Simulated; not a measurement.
# InF3: a short molecular-dynamics run

Aim: set InF3 (a partly substituted structure, 8 atoms, not relaxed) in motion for 60 steps of 1 fs at constant energy, with velocities drawn for 2000 K, and see how temperature, energy and positions respond.

Method: DFT LDA, plane waves, PAW, scalar-relativistic, no spin polarisation.

## 1. The starting structure

The cell holds 8 atoms (F6In2): a = 5.437 Å, b = 5.447 Å, c = 5.633 Å, α = 61.37°, β = 118.87°, γ = 120.02°.

Structure file:

```
CELL_PARAMETERS angstrom
5.43740 -0.00393 0.00044
-2.72210 4.71859 -0.01375
-2.71945 1.56067 4.67998
ATOMIC_POSITIONS crystal
In 0.02008 0.99647 0.97841
In 0.51001 0.50792 0.47153
F 0.20132 0.71356 0.25424
F 0.35817 0.24283 0.23803
F 0.76387 0.85192 0.26349
F 0.86421 0.39113 0.72681
F 0.59828 0.71366 0.77000
F 0.28239 0.17803 0.74965
```

## 2. Dynamics

Input file input.yaml:

```yaml
crystal:
  lattice:
    - [5.437396, -0.00393, 0.000436]
    - [-2.722101, 4.71859, -0.013752]
    - [-2.719455, 1.560672, 4.679979]
  atoms:
    - { symbol: In, position: [0.020082, 0.996466, 0.978407] }
    - { symbol: In, position: [0.510013, 0.50792, 0.471529] }
    - { symbol: F, position: [0.20132, 0.713564, 0.254236] }
    - { symbol: F, position: [0.358174, 0.242829, 0.238035] }
    - { symbol: F, position: [0.763874, 0.851921, 0.263489] }
    - { symbol: F, position: [0.864209, 0.391134, 0.726814] }
    - { symbol: F, position: [0.598281, 0.713664, 0.770004] }
    - { symbol: F, position: [0.282387, 0.178033, 0.749652] }
kpoints:
  mp_grid: { grid: [3, 3, 3] }
magnetization:
  spin_polarized: false
scf:
  occupations: { method: fermi_dirac, width: 0.05 }
hamiltonian:
  pseudopotentials: { kind: paw }
  xc: lda
basis:
  ecutwfc: "33.1 Ry"
md:
  timestep: 1.0
  n_steps: 60
  ensemble: nve
  temperature: 2000.0
  initial_velocities: maxwell_boltzmann
  seed: 697039
accuracy: medium
```

Command:

```console
$ dft run input.yaml --threads 2 --pin off --max-ram 2560MiB --backend cpu --events-out ev --progress --plain --runs-dir out
```

Output:

```text
Warning: md: disabling space-group detection — thermal motion breaks the input geometry's symmetry, so no spatial operation reduces the k-mesh or symmetrises the density; time reversal is kept, so that k and −k are solved as one point where they differ and the mesh holds both, and exact exchange and, on two spinor components, a DFT+U term hold to it where the run has them: on two components no moment then forms, and a state that bears one, which a typed moment (crystal.atoms[].spin; refused beside efield: under a hybrid functional) reaches, can lie lower, under hf by electronvolts; crystal.symmetry.detect: false (a key that needs symmetry detection or time reversal refuses this as the deck is read) with time_reversal: false beside it drops time reversal too
Warning: RAYON_NUM_THREADS=2 ignored (pool sized by the plan → 2); use --threads N
Engine: dft, x86_64-unknown-linux-gnu
Pseudopotentials: kind: paw
Pseudopotential: In, paw, valence charge 13, recommended cutoff 420 eV (normal), In.paw
Pseudopotential: F, paw, valence charge 7, recommended cutoff 420 eV (normal), F.paw
Functional definition: SPW92
  exchange = slater_x
  correlation = pw_c
Crystal: 8 atoms, lattice volume = 120.144 Å³
Basis set: ecut = 450.3484423711014 eV, 2621 PW (Γ)
Bands: 42, of which v1, the nominal top of the filled ones, is band 34 counted from 1 (33 counted from 0)
Symmetry: 1 space group operations
k-points: 14 of 27 (time reversal used)
Non-local potential: In, projectors of the file, l = 0: 2, l = 1: 2, l = 2: 2, l = 3: 2
Non-local potential: F, projectors of the file, l = 0: 2, l = 1: 2, l = 2: 1
PAW form: soft (Blöchl's): semilocal exchange-correlation on the pseudo side does not see the compensation charge
PAW frozen core: In, regenerated for the run's functional, and the local potential with it (the file was generated under x = pbe(κ = 0.804, μ = 0.2195149727645171), c = pbe(β = 0.06672455060314922))
PAW frozen core: F, regenerated for the run's functional, and the local potential with it (the file was generated under x = pbe(κ = 0.804, μ = 0.2195149727645171), c = pbe(β = 0.06672455060314922))
PAW one-centre angular grid: In, 590 points (default); XC on 64 Gauss nodes
PAW one-centre angular grid: F, 110 points (default); XC on 64 Gauss nodes
Initial density: superposition of atomic densities (neutral atoms: chi_scale 0, normalization atom), corrected by the library's trained network
Initial wavefunctions: pseudopotential atomic-orbital guess
Functional: x = slater, c = lda
SCF iter   1: F=—  HF=-15678.932658 eV  |F-HF|=—  |Δ(HF+E_count)|=         —  Δρ=1.94e-2  dr2=3.16e-1  ethr=1.77e-3  ⟨swp⟩=6.0  Hψ=2373  notcnv=0
preconditioner: auto → Resta (q_TF=auto, 2.481 Å⁻¹)  ε∞=3.5  [insulator: Δε(μ)=3.753 eV  Ē_g=17.840 eV  σ=0.050 eV  W_gap=1.00  n_scr=26 (ndim 8)  ℏωp=27.9 eV  f_vac=0.234  D(μ)=0.00/eV (n_scr^D=0)  ε∞_Penn≈3.5]
SCF iter   2: F=—  HF=-15678.839805 eV  |F-HF|=—  |Δ(HF+E_count)|=   9.29e-2  Δρ=5.08e-3  dr2=1.10e-2  ethr=4.65e-4  ⟨swp⟩=2.0  Hψ=977  notcnv=0  defer=37
SCF iter   3: F=—  HF=-15678.836469 eV  |F-HF|=—  |Δ(HF+E_count)|=   3.34e-3  Δρ=1.95e-3  dr2=2.60e-3  ethr=1.62e-5  ⟨swp⟩=2.0  Hψ=996  notcnv=0  defer=37
SCF iter   4: F=—  HF=-15678.835805 eV  |F-HF|=—  |Δ(HF+E_count)|=   6.64e-4  Δρ=7.82e-4  dr2=4.89e-4  ethr=3.83e-6  ⟨swp⟩=3.0  Hψ=957  notcnv=0  defer=37
SCF iter   5: F=—  HF=-15678.835713 eV  |F-HF|=—  |Δ(HF+E_count)|=   9.20e-5  Δρ=2.65e-4  dr2=6.22e-5  ethr=7.20e-7  ⟨swp⟩=2.0  Hψ=957  notcnv=0  defer=37
SCF iter   6: F=—  HF=-15678.835711 eV  |F-HF|=—  |Δ(HF+E_count)|=   2.25e-6  Δρ=5.81e-5  dr2=5.02e-6  ethr=9.15e-8  ⟨swp⟩=2.0  Hψ=957  notcnv=0  defer=37
SCF iter   7: F=—  HF=-15678.835714 eV  |F-HF|=—  |Δ(HF+E_count)|=   3.00e-6  Δρ=5.20e-5  dr2=2.13e-6  ethr=7.38e-9  ⟨swp⟩=2.0  Hψ=967  notcnv=0  defer=37
SCF iter   8: F=—  HF=-15678.835714 eV  |F-HF|=—  |Δ(HF+E_count)|=   2.20e-7  Δρ=8.22e-6  dr2=8.30e-8  ethr=3.14e-9  ⟨swp⟩=2.0  Hψ=1027  notcnv=0  defer=37
SCF iter   9: F=—  HF=-15678.835714 eV  |F-HF|=—  |Δ(HF+E_count)|=   7.11e-8  Δρ=3.11e-6  dr2=9.68e-9  ethr=1.22e-10  ⟨swp⟩=2.1  Hψ=777  notcnv=0  defer=37
SCF iter  10: F=-15678.835714 eV  HF=-15678.835714 eV  |F-HF|=1.68e-9  |Δ(HF+E_count)|=   3.97e-9  Δρ=1.95e-6  dr2=2.84e-9  ethr=1.18e-11  ⟨swp⟩=4.1  Hψ=1856  notcnv=0
SCF 1 converged in 10 iterations: F = -15678.835714 eV  dr2 = 2.84e-9
md step     0: t =     0.00 fs  T =  2000.0 K  F+E_penalty+E_count = -15678.83571386 eV  E_kin = 1.809640 eV  conserved = -15677.02607387 eV  (10 SCF iters)
Initial density: handed on by an earlier stage of this run
Initial wavefunctions: those handed on with the density
iter 1 solved again at ethr=3.66e-6 eV; its pass at ethr=3.10e-3 eV (dr2=2.49e-3 eV) is discarded
SCF iter   1: F=—  HF=-15678.835448 eV  |F-HF|=—  |Δ(HF+E_count)|=         —  Δρ=3.03e-3  dr2=2.37e-3  ethr=3.66e-6  ⟨swp⟩=2.4  Hψ=3239  notcnv=0
preconditioner: auto → Resta (q_TF=auto, 2.481 Å⁻¹)  ε∞=3.4  [insulator: Δε(μ)=3.992 eV  Ē_g=17.989 eV  σ=0.050 eV  W_gap=1.00  n_scr=26 (ndim 8)  ℏωp=27.9 eV  f_vac=0.227  D(μ)=0.00/eV (n_scr^D=0)  ε∞_Penn≈3.4]
SCF iter   2: F=—  HF=-15678.834891 eV  |F-HF|=—  |Δ(HF+E_count)|=   5.57e-4  Δρ=1.41e-3  dr2=4.26e-4  ethr=3.48e-6  ⟨swp⟩=2.6  Hψ=1052  notcnv=0
SCF iter   3: F=—  HF=-15678.834865 eV  |F-HF|=—  |Δ(HF+E_count)|=   2.58e-5  Δρ=4.43e-4  dr2=8.30e-5  ethr=6.27e-7  ⟨swp⟩=2.0  Hψ=965  notcnv=0
SCF iter   4: F=—  HF=-15678.834853 eV  |F-HF|=—  |Δ(HF+E_count)|=   1.26e-5  Δρ=1.04e-4  dr2=8.27e-6  ethr=1.22e-7  ⟨swp⟩=2.0  Hψ=1020  notcnv=0
SCF iter   5: F=—  HF=-15678.834852 eV  |F-HF|=—  |Δ(HF+E_count)|=   9.10e-7  Δρ=2.63e-5  dr2=1.02e-6  ethr=1.22e-8  ⟨swp⟩=2.2  Hψ=1053  notcnv=0
SCF iter   6: F=—  HF=-15678.834848 eV  |F-HF|=—  |Δ(HF+E_count)|=   3.95e-6  Δρ=2.15e-5  dr2=3.67e-7  ethr=1.50e-9  ⟨swp⟩=2.0  Hψ=1064  notcnv=0
SCF iter   7: F=—  HF=-15678.834848 eV  |F-HF|=—  |Δ(HF+E_count)|=   5.87e-8  Δρ=3.92e-6  dr2=1.67e-8  ethr=5.40e-10  ⟨swp⟩=2.0  Hψ=1064  notcnv=0
SCF iter   8: F=-15678.834848 eV  HF=-15678.834848 eV  |F-HF|=1.90e-9  |Δ(HF+E_count)|=   6.79e-9  Δρ=2.13e-6  dr2=3.98e-9  ethr=1.18e-11  ⟨swp⟩=4.1  Hψ=1849  notcnv=0
SCF 2 converged in 8 iterations: F = -15678.834848 eV  dr2 = 3.98e-9
md step     1: t =     1.00 fs  T =  1999.1 K  F+E_penalty+E_count = -15678.83484788 eV  E_kin = 1.808794 eV  conserved = -15677.02605385 eV  (8 SCF iters)
iter 1 solved again at ethr=3.65e-6 eV; its pass at ethr=3.10e-3 eV (dr2=2.49e-3 eV) is discarded
SCF iter   1: F=—  HF=-15678.823943 eV  |F-HF|=—  |Δ(HF+E_count)|=         —  Δρ=3.03e-3  dr2=2.34e-3  ethr=3.65e-6  ⟨swp⟩=2.4  Hψ=3235  notcnv=0
preconditioner: auto → Resta (q_TF=auto, 2.481 Å⁻¹)  ε∞=3.4  [insulator: Δε(μ)=4.001 eV  Ē_g=17.986 eV  σ=0.050 eV  W_gap=1.00  n_scr=26 (ndim 8)  ℏωp=27.9 eV  f_vac=0.227  D(μ)=0.00/eV (n_scr^D=0)  ε∞_Penn≈3.4]
SCF iter   2: F=—  HF=-15678.823395 eV  |F-HF|=—  |Δ(HF+E_count)|=   5.48e-4  Δρ=1.41e-3  dr2=4.23e-4  ethr=3.44e-6  ⟨swp⟩=2.6  Hψ=1008  notcnv=0
SCF iter   3: F=—  HF=-15678.823370 eV  |F-HF|=—  |Δ(HF+E_count)|=   2.50e-5  Δρ=4.43e-4  dr2=8.22e-5  ethr=6.23e-7  ⟨swp⟩=2.0  Hψ=966  notcnv=0
SCF iter   4: F=—  HF=-15678.823360 eV  |F-HF|=—  |Δ(HF+E_count)|=   9.68e-6  Δρ=1.03e-4  dr2=8.21e-6  ethr=1.21e-7  ⟨swp⟩=2.0  Hψ=1021  notcnv=0
SCF iter   5: F=—  HF=-15678.823362 eV  |F-HF|=—  |Δ(HF+E_count)|=   1.51e-6  Δρ=2.77e-5  dr2=1.06e-6  ethr=1.21e-8  ⟨swp⟩=2.4  Hψ=1056  notcnv=0
SCF iter   6: F=—  HF=-15678.823358 eV  |F-HF|=—  |Δ(HF+E_count)|=   4.28e-6  Δρ=2.14e-5  dr2=3.71e-7  ethr=1.55e-9  ⟨swp⟩=2.0  Hψ=1064  notcnv=0
SCF iter   7: F=—  HF=-15678.823358 eV  |F-HF|=—  |Δ(HF+E_count)|=   5.52e-8  Δρ=3.98e-6  dr2=1.76e-8  ethr=5.45e-10  ⟨swp⟩=2.0  Hψ=1064  notcnv=0
SCF iter   8: F=-15678.823358 eV  HF=-15678.823358 eV  |F-HF|=2.52e-9  |Δ(HF+E_count)|=   7.30e-9  Δρ=2.35e-6  dr2=4.75e-9  ethr=1.18e-11  ⟨swp⟩=4.1  Hψ=1849  notcnv=0
SCF 3 converged in 8 iterations: F = -15678.823358 eV  dr2 = 4.75e-9
md step     2: t =     2.00 fs  T =  1986.5 K  F+E_penalty+E_count = -15678.82335762 eV  E_kin = 1.797384 eV  conserved = -15677.02597399 eV  (8 SCF iters)
[... from here on, the SCF cycles and remarks between the steps are left out ...]
md step     3: t =     3.00 fs  T =  1963.3 K  F+E_penalty+E_count = -15678.80230380 eV  E_kin = 1.776458 eV  conserved = -15677.02584547 eV  (8 SCF iters)
```

## 3. The log goes on

The log, continued:

```text
md step     4: t =     4.00 fs  T =  1931.7 K  F+E_penalty+E_count = -15678.77351157 eV  E_kin = 1.747831 eV  conserved = -15677.02568105 eV  (8 SCF iters)
md step     5: t =     5.00 fs  T =  1894.2 K  F+E_penalty+E_count = -15678.73937590 eV  E_kin = 1.713882 eV  conserved = -15677.02549412 eV  (4 SCF iters)
md step     6: t =     6.00 fs  T =  1853.8 K  F+E_penalty+E_count = -15678.70265190 eV  E_kin = 1.677353 eV  conserved = -15677.02529850 eV  (3 SCF iters)
md step     7: t =     7.00 fs  T =  1813.8 K  F+E_penalty+E_count = -15678.66623593 eV  E_kin = 1.641127 eV  conserved = -15677.02510889 eV  (3 SCF iters)
md step     8: t =     8.00 fs  T =  1777.1 K  F+E_penalty+E_count = -15678.63293987 eV  E_kin = 1.608000 eV  conserved = -15677.02493942 eV  (4 SCF iters)
md step     9: t =     9.00 fs  T =  1746.7 K  F+E_penalty+E_count = -15678.60526337 eV  E_kin = 1.580460 eV  conserved = -15677.02480339 eV  (3 SCF iters)
md step    10: t =    10.00 fs  T =  1724.6 K  F+E_penalty+E_count = -15678.58517429 eV  E_kin = 1.560461 eV  conserved = -15677.02471339 eV  (8 SCF iters)
md step    11: t =    11.00 fs  T =  1712.2 K  F+E_penalty+E_count = -15678.57391585 eV  E_kin = 1.549237 eV  conserved = -15677.02467889 eV  (4 SCF iters)
md step    12: t =    12.00 fs  T =  1709.9 K  F+E_penalty+E_count = -15678.57186286 eV  E_kin = 1.547159 eV  conserved = -15677.02470428 eV  (4 SCF iters)
md step    13: t =    13.00 fs  T =  1717.1 K  F+E_penalty+E_count = -15678.57844932 eV  E_kin = 1.553661 eV  conserved = -15677.02478847 eV  (3 SCF iters)
md step    14: t =    14.00 fs  T =  1732.1 K  F+E_penalty+E_count = -15678.59218387 eV  E_kin = 1.567259 eV  conserved = -15677.02492462 eV  (3 SCF iters)
md step    15: t =    15.00 fs  T =  1752.5 K  F+E_penalty+E_count = -15678.61075921 eV  E_kin = 1.585659 eV  conserved = -15677.02510020 eV  (3 SCF iters)
md step    16: t =    16.00 fs  T =  1774.9 K  F+E_penalty+E_count = -15678.63124892 eV  E_kin = 1.605951 eV  conserved = -15677.02529822 eV  (4 SCF iters)
md step    17: t =    17.00 fs  T =  1795.8 K  F+E_penalty+E_count = -15678.65037236 eV  E_kin = 1.624873 eV  conserved = -15677.02549895 eV  (3 SCF iters)
md step    18: t =    18.00 fs  T =  1811.5 K  F+E_penalty+E_count = -15678.66479843 eV  E_kin = 1.639116 eV  conserved = -15677.02568279 eV  (3 SCF iters)
md step    19: t =    19.00 fs  T =  1818.7 K  F+E_penalty+E_count = -15678.67145331 eV  E_kin = 1.645621 eV  conserved = -15677.02583257 eV  (4 SCF iters)
md step    20: t =    20.00 fs  T =  1814.6 K  F+E_penalty+E_count = -15678.66779820 eV  E_kin = 1.641864 eV  conserved = -15677.02593469 eV  (8 SCF iters)
md step    21: t =    21.00 fs  T =  1797.1 K  F+E_penalty+E_count = -15678.65204955 eV  E_kin = 1.626069 eV  conserved = -15677.02598039 eV  (4 SCF iters)
md step    22: t =    22.00 fs  T =  1765.4 K  F+E_penalty+E_count = -15678.62332376 eV  E_kin = 1.597358 eV  conserved = -15677.02596618 eV  (3 SCF iters)
md step    23: t =    23.00 fs  T =  1719.5 K  F+E_penalty+E_count = -15678.58169933 eV  E_kin = 1.555805 eV  conserved = -15677.02589386 eV  (4 SCF iters)
md step    24: t =    24.00 fs  T =  1660.5 K  F+E_penalty+E_count = -15678.52819883 eV  E_kin = 1.502429 eV  conserved = -15677.02576944 eV  (4 SCF iters)
md step    25: t =    25.00 fs  T =  1590.5 K  F+E_penalty+E_count = -15678.46470001 eV  E_kin = 1.439098 eV  conserved = -15677.02560248 eV  (4 SCF iters)
md step    26: t =    26.00 fs  T =  1512.3 K  F+E_penalty+E_count = -15678.39378884 eV  E_kin = 1.368384 eV  conserved = -15677.02540528 eV  (3 SCF iters)
md step    27: t =    27.00 fs  T =  1429.4 K  F+E_penalty+E_count = -15678.31856885 eV  E_kin = 1.293378 eV  conserved = -15677.02519118 eV  (3 SCF iters)
md step    28: t =    28.00 fs  T =  1345.5 K  F+E_penalty+E_count = -15678.24244083 eV  E_kin = 1.217466 eV  conserved = -15677.02497477 eV  (3 SCF iters)
md step    29: t =    29.00 fs  T =  1264.4 K  F+E_penalty+E_count = -15678.16886630 eV  E_kin = 1.144095 eV  conserved = -15677.02477113 eV  (3 SCF iters)
md step    30: t =    30.00 fs  T =  1189.8 K  F+E_penalty+E_count = -15678.10112805 eV  E_kin = 1.076534 eV  conserved = -15677.02459391 eV  (7 SCF iters)
md step    31: t =    31.00 fs  T =  1124.7 K  F+E_penalty+E_count = -15678.04210245 eV  E_kin = 1.017647 eV  conserved = -15677.02445563 eV  (4 SCF iters)
md step    32: t =    32.00 fs  T =  1071.7 K  F+E_penalty+E_count = -15677.99406108 eV  E_kin = 0.969695 eV  conserved = -15677.02436590 eV  (3 SCF iters)
md step    33: t =    33.00 fs  T =  1032.5 K  F+E_penalty+E_count = -15677.95851994 eV  E_kin = 0.934191 eV  conserved = -15677.02432943 eV  (4 SCF iters)
md step    34: t =    34.00 fs  T =  1007.7 K  F+E_penalty+E_count = -15677.93615505 eV  E_kin = 0.911809 eV  conserved = -15677.02434628 eV  (4 SCF iters)
md step    35: t =    35.00 fs  T =   997.3 K  F+E_penalty+E_count = -15677.92679744 eV  E_kin = 0.902386 eV  conserved = -15677.02441109 eV  (3 SCF iters)
md step    36: t =    36.00 fs  T =  1000.2 K  F+E_penalty+E_count = -15677.92951168 eV  E_kin = 0.904998 eV  conserved = -15677.02451397 eV  (3 SCF iters)
md step    37: t =    37.00 fs  T =  1014.7 K  F+E_penalty+E_count = -15677.94274996 eV  E_kin = 0.918109 eV  conserved = -15677.02464145 eV  (3 SCF iters)
md step    38: t =    38.00 fs  T =  1038.6 K  F+E_penalty+E_count = -15677.96456255 eV  E_kin = 0.939785 eV  conserved = -15677.02477772 eV  (3 SCF iters)
md step    39: t =    39.00 fs  T =  1069.7 K  F+E_penalty+E_count = -15677.99283677 eV  E_kin = 0.967930 eV  conserved = -15677.02490721 eV  (3 SCF iters)
md step    40: t =    40.00 fs  T =  1105.8 K  F+E_penalty+E_count = -15678.02553348 eV  E_kin = 1.000517 eV  conserved = -15677.02501688 eV  (8 SCF iters)
md step    41: t =    41.00 fs  T =  1144.8 K  F+E_penalty+E_count = -15678.06089151 eV  E_kin = 1.035794 eV  conserved = -15677.02509747 eV  (4 SCF iters)
md step    42: t =    42.00 fs  T =  1185.2 K  F+E_penalty+E_count = -15678.09757539 eV  E_kin = 1.072431 eV  conserved = -15677.02514400 eV  (3 SCF iters)
md step    43: t =    43.00 fs  T =  1226.3 K  F+E_penalty+E_count = -15678.13474934 eV  E_kin = 1.109592 eV  conserved = -15677.02515705 eV  (3 SCF iters)
md step    44: t =    44.00 fs  T =  1267.6 K  F+E_penalty+E_count = -15678.17207006 eV  E_kin = 1.146927 eV  conserved = -15677.02514283 eV  (3 SCF iters)
md step    45: t =    45.00 fs  T =  1309.1 K  F+E_penalty+E_count = -15678.20960216 eV  E_kin = 1.184491 eV  conserved = -15677.02511079 eV  (4 SCF iters)
md step    46: t =    46.00 fs  T =  1351.2 K  F+E_penalty+E_count = -15678.24767170 eV  E_kin = 1.222599 eV  conserved = -15677.02507271 eV  (4 SCF iters)
md step    47: t =    47.00 fs  T =  1394.4 K  F+E_penalty+E_count = -15678.28668462 eV  E_kin = 1.261644 eV  conserved = -15677.02504101 eV  (3 SCF iters)
md step    48: t =    48.00 fs  T =  1438.9 K  F+E_penalty+E_count = -15678.32694386 eV  E_kin = 1.301918 eV  conserved = -15677.02502570 eV  (4 SCF iters)
md step    49: t =    49.00 fs  T =  1484.8 K  F+E_penalty+E_count = -15678.36849964 eV  E_kin = 1.343467 eV  conserved = -15677.02503259 eV  (2 SCF iters)
md step    50: t =    50.00 fs  T =  1531.8 K  F+E_penalty+E_count = -15678.41106003 eV  E_kin = 1.385997 eV  conserved = -15677.02506286 eV  (9 SCF iters)
md step    51: t =    51.00 fs  T =  1579.2 K  F+E_penalty+E_count = -15678.45397527 eV  E_kin = 1.428862 eV  conserved = -15677.02511296 eV  (4 SCF iters)
md step    52: t =    52.00 fs  T =  1625.9 K  F+E_penalty+E_count = -15678.49629249 eV  E_kin = 1.471117 eV  conserved = -15677.02517548 eV  (4 SCF iters)
md step    53: t =    53.00 fs  T =  1670.6 K  F+E_penalty+E_count = -15678.53686328 eV  E_kin = 1.511621 eV  conserved = -15677.02524184 eV  (3 SCF iters)
md step    54: t =    54.00 fs  T =  1712.1 K  F+E_penalty+E_count = -15678.57447760 eV  E_kin = 1.549174 eV  conserved = -15677.02530375 eV  (4 SCF iters)
md step    55: t =    55.00 fs  T =  1749.1 K  F+E_penalty+E_count = -15678.60799601 eV  E_kin = 1.582642 eV  conserved = -15677.02535435 eV  (4 SCF iters)
md step    56: t =    56.00 fs  T =  1780.5 K  F+E_penalty+E_count = -15678.63645793 eV  E_kin = 1.611069 eV  conserved = -15677.02538939 eV  (3 SCF iters)
md step    57: t =    57.00 fs  T =  1805.6 K  F+E_penalty+E_count = -15678.65915161 eV  E_kin = 1.633744 eV  conserved = -15677.02540762 eV  (3 SCF iters)
md step    58: t =    58.00 fs  T =  1823.8 K  F+E_penalty+E_count = -15678.67564170 eV  E_kin = 1.650231 eV  conserved = -15677.02541034 eV  (3 SCF iters)
md step    59: t =    59.00 fs  T =  1835.0 K  F+E_penalty+E_count = -15678.68575814 eV  E_kin = 1.660357 eV  conserved = -15677.02540087 eV  (4 SCF iters)
iter 1 solved again at ethr=3.80e-6 eV; its pass at ethr=3.10e-3 eV (dr2=2.58e-3 eV) is discarded
SCF iter   1: F=—  HF=-15678.690139 eV  |F-HF|=—  |Δ(HF+E_count)|=         —  Δρ=3.10e-3  dr2=2.32e-3  ethr=3.80e-6  ⟨swp⟩=2.6  Hψ=3176  notcnv=0
preconditioner: auto → Resta (q_TF=auto, 2.481 Å⁻¹)  ε∞=3.6  [insulator: Δε(μ)=2.867 eV  Ē_g=17.325 eV  σ=0.050 eV  W_gap=1.00  n_scr=26 (ndim 8)  ℏωp=27.9 eV  f_vac=0.203  D(μ)=0.00/eV (n_scr^D=0)  ε∞_Penn≈3.6]
SCF iter   2: F=—  HF=-15678.689615 eV  |F-HF|=—  |Δ(HF+E_count)|=   5.24e-4  Δρ=1.49e-3  dr2=4.62e-4  ethr=3.41e-6  ⟨swp⟩=2.0  Hψ=727  notcnv=0
SCF iter   3: F=—  HF=-15678.689571 eV  |F-HF|=—  |Δ(HF+E_count)|=   4.31e-5  Δρ=3.16e-4  dr2=5.08e-5  ethr=6.79e-7  ⟨swp⟩=2.7  Hψ=1108  notcnv=0
SCF iter   4: F=—  HF=-15678.689557 eV  |F-HF|=—  |Δ(HF+E_count)|=   1.43e-5  Δρ=1.02e-4  dr2=9.54e-6  ethr=7.47e-8  ⟨swp⟩=2.0  Hψ=1036  notcnv=0
SCF iter   5: F=—  HF=-15678.689557 eV  |F-HF|=—  |Δ(HF+E_count)|=   2.15e-7  Δρ=2.69e-5  dr2=1.23e-6  ethr=1.40e-8  ⟨swp⟩=2.1  Hψ=713  notcnv=0
SCF iter   6: F=—  HF=-15678.689555 eV  |F-HF|=—  |Δ(HF+E_count)|=   2.38e-6  Δρ=2.24e-5  dr2=4.28e-7  ethr=1.81e-9  ⟨swp⟩=2.4  Hψ=976  notcnv=0
SCF iter   7: F=—  HF=-15678.689554 eV  |F-HF|=—  |Δ(HF+E_count)|=   7.91e-8  Δρ=4.34e-6  dr2=2.11e-8  ethr=6.29e-10  ⟨swp⟩=2.0  Hψ=821  notcnv=0
SCF iter   8: F=-15678.689555 eV  HF=-15678.689555 eV  |F-HF|=1.52e-9  |Δ(HF+E_count)|=   5.44e-9  Δρ=1.96e-6  dr2=3.54e-9  ethr=1.18e-11  ⟨swp⟩=4.0  Hψ=1848  notcnv=0
SCF 61 converged in 8 iterations: F = -15678.689555 eV  dr2 = 3.54e-9
md step    60: t =    60.00 fs  T =  1839.2 K  F+E_penalty+E_count = -15678.68955450 eV  E_kin = 1.664171 eV  conserved = -15677.02538352 eV  (8 SCF iters)
SCF converged after 8 iterations
Free energy (F): -15678.689555 eV
Harris-Foulkes:  -15678.689555 eV  (|F-HF|=1.52e-9)
Internal energy: -15678.689555 eV  (E = F + TS)
E sigma→0 (E₀):  -15678.689555 eV
Fermi energy:    3.077590 eV
--- Per-component energies (eV) ---
  E_band       = -427.773855
  E_kinetic    = 1715.632621
  E_local      = -6542.067877  (includes V_loc(G=0)·N_el)
  E_nonlocal   = 1206.339147
  E_hartree    = 2510.455859
  E_xc         = -884.832949
  E_vxc        = -795.928253  (∫ρ·V_xc dr)
  E_paw        = -9171.704395  (= ΣΔE_a)
  E_vpaw       = -1032.671729  (= ΣTr[D̂ρ^β])
  E_aug_tail   = 0.011463  (compensation charges beyond the density's cutoff)
  E_ewald      = -4513.772007
  E_core_change = 1.248583  (= ΣΔE_core)
  E_smearing   = -0.000000  (= −TS)
  E_closure    = -0.000000  (closes the sum)
  Σ components = -15678.689555   (vs F -15678.689555, Δ=0.00e0)
--- Forces (eV/Å), atoms counted from 1 ---
  atom   1  In     0.17067262     1.50940287     0.42068085
  atom   2  In    -0.55700310     0.31916574     0.25834482
  atom   3  F      1.63744592     0.76761596    -0.84682156
  atom   4  F     -0.19156309    -1.28563987    -1.19695713
  atom   5  F      0.48673310    -0.93183157     0.29196581
  atom   6  F      0.48719752    -0.72501844     1.05461931
  atom   7  F     -0.43086194     0.61664797     0.25000456
  atom   8  F     -1.60262412    -0.27034243    -0.23182565
  max |Σ_I F_I| component: 1.10e-5 eV/Å
--- MD trajectory: 60 steps, t = 0.0 → 60.0 fs ---
  final state: T = 1839.2 K   F+E_penalty+E_count = -15678.68955450 eV   E_kin = 1.664171 eV
  conserved energy: peak-to-peak 1.744e-3 eV (2.181e-4 eV/atom) over 60.0 fs
```

Wall time 61 s (2 threads of Intel Xeon 6975P-C (Granite Rapids), shared host); peak memory 0.46 GiB.

(Continued in part 2 of 2.)
